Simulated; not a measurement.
A relaxed cell of Zn3SO2 is given with its symmetry left out. The cell was found from a structure generator's guess, not taken from experiment.

These are results of DFT PBE, scalar-relativistic, plane waves, PAW, not measurements. Cutoff 420 eV, Γ-centred mesh, Gaussian smearing, no spin polarisation.

```xyz
6
Lattice="3.4603 0.0000 0.0000 -1.7301 2.9967 0.0000 0.0000 0.0000 8.5113" Properties=species:S:1:pos:R:3 pbc="T T T"
Zn    0.0000    0.0000    6.1262
Zn    0.0000    1.9978    3.5496
Zn    1.7301    0.9989    0.9997
S     0.0000    0.0000    8.4627
O     0.0000    1.9978    5.5423
O     1.7301    0.9989    2.9811
```

Formation energies are uncorrected and refer to the elements' standard structures at the same level (O₂ as a molecule).

(1) Find its symmetry and describe it.

(2) How far does it lie from the elements in energy?

(3) Is it a metal?

## Answers

(1) P3m1 (No. 156), with S and O ordered on zinc blende sites. Conventional cell: a = 3.460 Å, c = 8.511 Å. Zn on its first site has 3 O at 2.08 Å and 1 S at 2.34 Å; Zn on its second site is surrounded by 4 O at 1.99–2.08 Å; S is surrounded by 4 Zn at 2.26–2.34 Å; O on its first site is surrounded by 4 Zn at 1.99–2.08 Å; 2 more sites not described.

(2) −1.10 eV/atom. A negative formation energy is needed for stability but isn't enough: competing phases decide.

(3) There is no gap on the 12×12×6 mesh, but valence and conduction bands overlap by only 0.02 eV, so at this level it is a semimetal.

The last run used a 12×12×6 mesh (in the run's order of axes) for its 6-atom cell and Gaussian smearing of 0.10 eV. The zero gap may come from the functional, which often closes small gaps. The reference form of S is held partly by dispersion forces, which this level lacks. A later test with randomly moved atoms came back to the same energy, though modes that don't fit the test's cell weren't probed.

Wall times with 6 atoms in the input, where recorded: PBE single point (2 runs), 7.1 to 27 s each; PBE cell relaxation (2 runs), 43 s to 3.2 min each. They ran on one thread of AMD EPYC (Zen 3). Launch command: `dft run input.yaml --threads 1 --pin off --max-ram 2560MiB --backend cpu --events-out ev --progress --plain --runs-dir out`. The times give a sense of scale, and aren't a controlled comparison. The hosts were shared, and the program was a development build.
